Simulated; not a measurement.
Theory: DFT PBE, scalar-relativistic, plane waves, PAW. All cells share a 420 eV cutoff and Γ-centred k meshes spaced at most about 0.3 Å⁻¹ (2π included). No spin polarisation in the final relaxations.

These are static total energies at zero pressure. All come from trial cells, and lower structures may exist.

Question: Which of these relaxed structures of Nb2O5 is the lowest in energy?
A.

```cif
data_structure
_symmetry_space_group_name_H-M 'P6/mmm'
_symmetry_Int_Tables_number 191
_cell_length_a 6.6127
_cell_length_b 6.6127
_cell_length_c 3.8981
_cell_angle_alpha 90.000
_cell_angle_beta 90.000
_cell_angle_gamma 120.000
_cell_volume 147.62
loop_
_atom_site_label
_atom_site_type_symbol
_atom_site_symmetry_multiplicity
_atom_site_Wyckoff_symbol
_atom_site_fract_x
_atom_site_fract_y
_atom_site_fract_z
_atom_site_occupancy
Nb1 Nb 2 d 0.33333 0.66667 0.50000 1
O1 O 2 c 0.33333 0.66667 0.00000 1
O2 O 3 g 0.00000 0.50000 0.50000 1
```

B.

```cif
data_structure
_symmetry_space_group_name_H-M 'P-3m1'
_symmetry_Int_Tables_number 164
_cell_length_a 6.5767
_cell_length_b 6.5767
_cell_length_c 3.9940
_cell_angle_alpha 90.000
_cell_angle_beta 90.000
_cell_angle_gamma 120.000
_cell_volume 149.61
loop_
_atom_site_label
_atom_site_type_symbol
_atom_site_symmetry_multiplicity
_atom_site_Wyckoff_symbol
_atom_site_fract_x
_atom_site_fract_y
_atom_site_fract_z
_atom_site_occupancy
Nb1 Nb 2 d 0.66667 0.33333 0.55215 1
O1 O 2 d 0.66667 0.33333 0.00438 1
O2 O 3 f 0.50000 0.00000 0.50000 1
```

Answer: B. It has space group P-3m1 (No. 164); the next, A, with space group P6/mmm (No. 191), lies 10 meV/atom higher. Counting O atoms around Nb (those within 1.25 times the shortest such distance or 1.15 times the sum of covalent radii; a plus sign parts nearer from farther groups), the lowest has Nb 4+1 and the next has Nb 5.

A magnetic state wasn't ruled out in cells without spin, among them P6/mmm. Cells relaxed within their symmetry can be saddle points. The P-3m1 cell of Nb2O5 came from shaking the P6/mmm one. The part of the Crystallography Open Database at hand lists Nb2O5 in space groups No. 3, 12, 15, 139; no cell shown has one of them. Some structure types and database cells were kept out of the candidates from the start, so a known form may be missing.

Time and hardware: of two of the runs behind this (PBE cell relaxation; inputs of 7 atoms), the shorter took 30 s of wall time and the longer 50 s, on one thread of Arm Neoverse V2. Launch command: `dft run input.yaml --threads 1 --pin off --max-ram 2560MiB --backend cpu --events-out ev --progress --plain --runs-dir out`. The hosts were shared with other jobs. The program was a development build.
